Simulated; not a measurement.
The calculation used DFT PBE, scalar-relativistic, plane waves, PAW, and for the lanthanide a 4f-in-core norm-conserving potential. All cells share a 660 eV cutoff and Γ-centred k meshes spaced about 0.3 Å⁻¹ or finer (0.25 for metals, 2π included). No spin polarisation.

These are static total energies at zero pressure.

Two forms of SrPr₂C₂ were relaxed alike.

1.

```cif
data_structure
_symmetry_space_group_name_H-M 'Immm'
_symmetry_Int_Tables_number 71
_cell_length_a 3.5286
_cell_length_b 5.9680
_cell_length_c 11.9236
_cell_angle_alpha 90.000
_cell_angle_beta 90.000
_cell_angle_gamma 90.000
_cell_volume 251.10
loop_
_atom_site_label
_atom_site_type_symbol
_atom_site_symmetry_multiplicity
_atom_site_Wyckoff_symbol
_atom_site_fract_x
_atom_site_fract_y
_atom_site_fract_z
_atom_site_occupancy
Sr1 Sr 2 a 0.00000 0.00000 0.00000 1
Pr1 Pr 4 j 0.50000 0.00000 0.65833 1
C1 C 4 h 0.50000 0.61492 0.00000 1
```

2.

```cif
data_structure
_symmetry_space_group_name_H-M 'Amm2'
_symmetry_Int_Tables_number 38
_cell_length_a 4.6726
_cell_length_b 3.9190
_cell_length_c 17.6638
_cell_angle_alpha 90.000
_cell_angle_beta 90.000
_cell_angle_gamma 90.000
_cell_volume 323.46
loop_
_atom_site_label
_atom_site_type_symbol
_atom_site_symmetry_multiplicity
_atom_site_Wyckoff_symbol
_atom_site_fract_x
_atom_site_fract_y
_atom_site_fract_z
_atom_site_occupancy
Sr1 Sr 2 a 0.00000 0.00000 0.26306 1
Pr1 Pr 2 b 0.50000 0.50000 0.10552 1
Pr2 Pr 2 a 0.00000 0.50000 0.47329 1
C1 C 4 c 0.14050 0.00000 0.11523 1
```

**Question.** Which would you expect to be lower, and how large is the difference?

**Answer.** Cell 1 is lower, by 123 meV/atom. Cell 1 has space group Immm (No. 71), 25.1 Å³/atom and no gap on its mesh; cell 2 has space group Amm2 (No. 38), 32.3 Å³/atom and no gap. Counting C atoms around Pr and Sr (those within 1.25 times the shortest such distance or 1.15 times the sum of covalent radii, 1.27 where that leaves under three; a slash parts the counts of unlike sites), cell 1 has Sr 4, Pr 4 and cell 2 has Sr 2, Pr 2/4. Cell 1 and cell 2 both hold C–C pairs. The denser one is the lower, and pressure would at first widen the difference. Even the lower one lies +0.10 eV/atom against the reference forms of the elements (uncorrected), so neither is stable at this level. In cell 1, Sr has 4 C at 2.90 Å, 2 Sr at 3.53 Å and 4 Pr at 3.53 Å; Pr has 4 C at 2.67 Å, 2 Pr at 3.53 Å and 2 Sr at 3.53 Å; C is surrounded by 1 C at 1.37 Å, 4 Pr at 2.67 Å and 2 Sr at 2.90 Å. In cell 2, around Sr lie 2 C at 2.69 Å, 2 Sr at 3.92 Å and 6 Pr at 4.13–4.20 Å; Pr on its first site is surrounded by 4 C at 2.59 Å, 4 C at 3.58 Å, 6 Pr at 3.84–3.92 Å and 4 Sr at 4.13 Å; C is surrounded by 1 C at 1.31 Å, 3 Pr at 2.59 Å and 1 Sr at 2.69 Å; 1 more site not described. Both come from trial cells of a structure search.

Cells relaxed within their symmetry can be saddle points.

The lanthanide is trivalent by construction, without f bands, f moments or other valences.

Wall time of the runs, where recorded: PBE cell relaxation (2 runs, 5 atoms), 5.3 to 6.8 min each on one thread; PBE phonon run, 13 min on 3 threads. They ran on Intel Xeon Platinum 8488C (Sapphire Rapids). Launch command of the longest: `dft run input.yaml --threads 3 --pin off --max-ram 8448MiB --backend cpu --events-out ev --progress --plain --runs-dir out`. This isn't a like-for-like benchmark. The hosts were shared with other jobs. The program was a development build.
